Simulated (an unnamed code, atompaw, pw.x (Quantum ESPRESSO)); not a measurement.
**Equation-of-state test of one PAW (atompaw) potential (B (Z = 5))**

atompaw 4.2.0.5 input, output lines left out:

```
B 5
LDA-PW scalarrelativistic loggrid 1500 logderivrange -3 5 201
2 2 0 0 0 0
2 1 1
0 0 0
c
v
v
2
3.00 2.65 2.85 3.00
y
0.45
n
y
3.1
n
y
-0.2
n
bloechl gaussian
3 0.5 troulliermartins
```

Atomic tests: cutoffs needed: 8 Ry and 12 Ry (the cutoffs (Ry, on a coarse ladder) from which the occupation-weighted sum of valence levels, in a spherical-Bessel basis at the reference potential, stays within 10 and 1 mRy of its value at 400 Ry); ghost test: no extra level below or beside the all-electron valence levels (s, p, d, f tested) (spherical-Bessel basis up to 400 Ry, 20 bohr box); lowest eigenvalue of the overlap operator: 0.70 (s channel).

Crystal test: diamond B in pw.x 7.5, no spin, 11³ k-points, Fermi–Dirac smearing 0.01 Ry, cutoffs 40/400 Ry. The reference is all-electron LAPW (unnamed code) with the same functional, mesh and smearing; V0 and B0 come from Birch–Murnaghan fits to the pressures at five volumes. Errors are pseudo minus all-electron; Δ is the rms difference of the E(V) curves that follow from these fits, minima aligned, over ±6 % about the mean V0. Mesh and smearing are coarse, so the numbers serve the comparison and aren't converged zero-temperature values; the lattice is a test structure that the element need not adopt.

All-electron: a0 = 4.003 Å (V0 = 8.02 Å³/atom), B0 = 189.6 GPa.

How far does the potential miss the all-electron equation of state?

mean pressure error (GPa): +6.42; a0 (Å): 4.047; a0 error (%): +1.09; B0 error (%): -1.9; Δ (meV/atom): 10.9. The largest radius (3.00 bohr) exceeds half the bond length (1.64 bohr), so the spheres overlap, which is one possible source of error among others. This is a poor potential for the solid.

| V (Å³/atom) | P all-electron (GPa) | P pseudo (GPa) |
| --- | --- | --- |
| 7.621 | 10.51 | 17.87 |
| 7.821 | 4.90 | 11.76 |
| 8.022 | -0.11 | 6.28 |
| 8.223 | -4.58 | 1.36 |
| 8.423 | -8.58 | -3.04 |

At the middle volume, how do free energy and pressure move when the wave cutoff is lowered (ecutrho held at 400 Ry)?

```tsv
cutoff (Ry)	shift of F (meV/atom)	shift of P (GPa)
18	+4.6	-0.34
24	+0.3	-0.04
32	+0.0	+0.00
```

The run at the middle volume (56 k-points, 7 iterations) took about 6.4 s on one core of a shared host (Intel(R) Xeon(R) Platinum 8259CL CPU @ 2.50GHz, 96 threads, 755 GiB, load 65).
